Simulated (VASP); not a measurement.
# CdS: convergence, self-consistent run

CdS, P3m1 (no. 156), 4 atoms in the cell. LDA, spin-orbit coupling; PAW potentials Cd, S (LDA set). VASP 6.6.1. The cell is changed on purpose: last atom moved by 0.05 Å along z, cell strained by -1.0% along z.

Wanted: stress within 0.05 GPa.

What the run is for: stress.

POSCAR:
```
CdS
1.0
    4.1500000000      0.0000000000      0.0000000000
   -2.0750000000      3.5940054257      0.0000000000
    0.0000000000      0.0000000000      6.6696300000
Cd S
2 2
Direct
    0.6666666700      0.3333333300      0.5000000000
    0.3333333300      0.6666666700      0.0000000000
    0.6666666700      0.3333333300      0.8750000000
    0.3333333300      0.6666666700      0.3824217000
```

The series start from Plane-wave cutoff (eV): 360; k-point mesh: 6 × 6 × 4; Precision mode (PREC): Accurate; Electronic threshold (eV): 1e-6; Bands in all (NBANDS): 60; Electronic algorithm: ALGO=Normal; Support grid and gradient cutoff: ADDGRID=False GGA_COMPAT=False; Delay and inner steps: defaults. Each series keeps the choices made before it, and each single choice may use up half of a tolerance.

## Plane-wave cutoff (eV)

| Plane-wave cutoff (eV) | Stress, largest deviation (GPa) | SCF iterations | Time (s) |
|---|---|---|---|
| 280 | 0.875 | 13 | 22 |
| 320 | 0.119 | 14 | 25 |
| 360 | 0.427 | 14 | 48 |
| 410 | 0.333 | 14 | 53 |
| 500 | 0.019 | 14 | 74 |
| 620 (reference) | 0.000 | 14 | 96 |

Chosen: 500, the loosest value from which every tighter one stays within half of the tolerance.

## k-point mesh

| k-point mesh | Stress, largest deviation (GPa) | SCF iterations |
|---|---|---|
| 2 × 2 × 1 | 4.632 | 13 |
| 3 × 3 × 2 | 0.656 | 14 |
| 4 × 4 × 2 | 0.141 | 14 |
| 5 × 5 × 3 | 0.041 | 14 |
| 6 × 6 × 4 | 0.017 | 14 |
| 8 × 8 × 4 | 0.005 | 14 |
| 10 × 10 × 5 (reference) | 0.000 | 14 |

Chosen: 6 × 6 × 4.

## Precision mode (PREC)

| Precision mode (PREC) | Stress, largest deviation (GPa) | SCF iterations | Time (s) |
|---|---|---|---|
| SingleN | 0.075 | 14 | 33 |
| Normal | 0.012 | 14 | 43 |
| Accurate (reference) | 0.000 | 14 | 74 |

Chosen: Normal.

## Electronic threshold (eV)

| Electronic threshold (eV) | Stress, largest deviation (GPa) | SCF iterations | Time (s) |
|---|---|---|---|
| 0.001 | 0.311 | 10 | 31 |
| 0.0001 | 0.039 | 11 | 34 |
| 1e-5 | 0.007 | 13 | 42 |
| 1e-6 | 0.001 | 14 | 43 |
| 1e-7 | 0.001 | 16 | 47 |
| 1e-8 (reference) | 0.000 | 17 | 49 |

Chosen: 1e-5.

## Bands in all (NBANDS)

| Bands in all (NBANDS) | Stress, largest deviation (GPa) | SCF iterations |
|---|---|---|
| 38 | 0.027 | 13 |
| 40 | 0.019 | 13 |
| 44 | 0.003 | 13 |
| 48 | 0.005 | 13 |
| 60 | 0.010 | 13 |
| 84 (reference) | 0.000 | 12 |

Chosen: 40.

All of these runs have EDIFF = 1e-5, as chosen above, so part of the differences may be unfinished self-consistency or another electronic state.

## Electronic algorithm

| Electronic algorithm | Stress, largest deviation (GPa) | SCF iterations |
|---|---|---|
| ALGO=Normal | 0.000 | 13 |
| ALGO=Fast | 0.019 | 14 |
| ALGO=VeryFast | 0.047 | 19 |
| ALGO=All ISEARCH=1 | 0.021 | 14 |
| ALGO=All ISEARCH=0 | 0.021 | 14 |
| ALGO=Damped TIME=0.4 | 0.019 | 22 |
| ALGO=Damped TIME=0.1 | 0.009 | 41 |
| ALGO=Old Fast | 0.015 | 12 |

Chosen: ALGO=Normal.

All of these runs have EDIFF = 1e-5, as chosen above, so part of the differences may be unfinished self-consistency or another electronic state.

## Support grid and gradient cutoff

| Support grid and gradient cutoff | Stress, largest deviation (GPa) | SCF iterations |
|---|---|---|
| ADDGRID=False GGA_COMPAT=False | 0.000 | 13 |
| ADDGRID=True GGA_COMPAT=False | 0.010 | 13 |
| ADDGRID=False GGA_COMPAT=True | 0.000 | 13 |

Chosen: ADDGRID=False GGA_COMPAT=False.

## Delay and inner steps

| Delay and inner steps | Stress, largest deviation (GPa) | SCF iterations |
|---|---|---|
| defaults | 0.000 | 13 |
| NELMDL=-2 | 0.014 | 10 |
| NELMDL=-8 | 0.003 | 16 |
| NELMDL=-12 | 0.004 | 20 |
| NRMM=2 | 0.021 | 13 |
| NRMM=6 | 0.002 | 13 |
| WEIMIN=0.001 | 0.000 | 13 |

Chosen: NELMDL=-2; it ran faster than the first row here, though the host's load varied.

## All choices together

| Input | Stress, largest deviation (GPa) |
|---|---|
| the program's defaults (naive) | 1.452 |
| chosen settings | 0.044 |
| reference settings throughout | 0.000 |

The chosen settings stay within the tolerance of the reference run, but the reference itself isn't shown to be converged in: Plane-wave cutoff (eV).

Values of the reference run: Stress: -2.456, 0, 0, 0, -2.456, 0, 0, 0, -1.576 GPa.

The joint check then changed Plane-wave cutoff (eV) from 500 to 620, and the input below holds these values.

## The input

INCAR:
```
GGA = CA
LSORBIT = T
MAGMOM = 0 0 0 0 0 0 0 0 0 0 0 0
LORBIT = 11
ISMEAR = 0
SIGMA = 0.03
LWAVE = F
LCHARG = F
ISIF = 2
PREC = Normal
LASPH = T
LREAL = F
ALGO = Normal
EDIFF = 1E-5
NELM = 200
GGA_COMPAT = F
ENCUT = 620
EFERMI = MIDGAP
KPAR = 4
NBANDS = 40
ADDGRID = F
NELMDL = -2
```

KPOINTS:
```
Automatic mesh
0
Gamma
  6 6 4
  0 0 0
```

Commands:
```
cat potpaw_LDA.64/Cd/POTCAR potpaw_LDA.64/S/POTCAR > POTCAR
mpirun -np 4 vasp_ncl > vasp.out
```

The chosen input took VASP 6.6.1 41 s on 4 cores (Intel Xeon 6975P-C (Granite Rapids)), a shared host.

## An input that fails: spin-orbit coupling in the collinear program

What the run shows: ERROR: Noncollinear calculations require that VASP is compiled without the flag -DNGXhalf and-DNGZhalf. You probably tried to run a noncollinear calculation (LNONCOLLINEAR=T) with the executable vasp_std. Use vasp_ncl ….

Changes against the starting input:
```
- NELM = 200
+ NELM = 93
- vasp_ncl
+ vasp_std
```
